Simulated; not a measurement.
# What a trial cell of AsO3 relaxes into

Method: DFT PBE, scalar-relativistic, plane waves, PAW. Cutoff 420 eV, Γ-centred k mesh, Gaussian smearing, no spin polarisation in the final step.

The start puts AsO3 on the anti-Li3N structure type (P6/mmm, No. 191), with As in place of N, O in place of Li, at a guessed volume.

```xyz
4
Lattice="3.6777 0.0000 0.0000 -1.8389 3.1850 0.0000 0.0000 0.0000 3.8815" Properties=species:S:1:pos:R:3 pbc="T T T"
As    0.0000    0.0000    0.0000
O     0.0000    0.0000    1.9407
O     0.0000    2.1233    0.0000
O     1.8389    1.0617    0.0000
```

Steps on the 6×6×4 mesh (4 atoms). 7 of 7 steps are shown, and the free energy counts from the last. Trial steps that were taken back and renewals of the plane-wave basis can be among the rows.

```
step  ΔF (meV/atom) V (Å³/atom) P (GPa)
   1          101.9        11.37   -10.86
   2           37.1        10.87    -7.31
   3           -2.4        10.27    -0.52
   4           -2.8        10.22     0.16
   5            0.2        10.22    -0.41
   6           -0.1        10.18     0.09
   7            0.0        10.18     0.07
```

A final relaxation ran on a 12×12×14 mesh. The relaxed crystal, P6/mmm (No. 191):

Space group P6/mmm (No. 191). a = 3.653 Å, b = 3.653 Å, c = 3.548 Å, α = 90.00°, β = 90.00°, γ = 120.00°
| atom | site | symmetry | x | y | z |
| --- | --- | --- | --- | --- | --- |
| As | 1a | 6/mmm | 0.0000 | 0.0000 | 0.0000 |
| O | 1b | 6/mmm | 0.0000 | 0.0000 | 0.5000 |
| O | 2c | -6m2 | 0.3333 | 0.6667 | 0.0000 |

```yaml
Volume_per_atom: 10.25 Å³
Density: 4.98 g/cm³
Energy_over_the_elements: 0.06 eV/atom
Gap_on_the_12×12×14_mesh: 0 eV (a metal)
```

Formation energies are uncorrected and refer to the elements' standard structures at the same level (O₂ as a molecule).

The final run used a 12×12×14 mesh on its 4-atom cell and 0.10 eV smearing. For metals, differences of a few meV/atom aren't resolved.

A later test with randomly moved atoms lowered the energy by 464 meV/atom on a coarse mesh, so it isn't stable against such moves and is likely a saddle point held by symmetry.

Cost: 7 runs of about 20 core-minutes in all, on Intel Xeon 6975P-C (Granite Rapids) (shared hosts).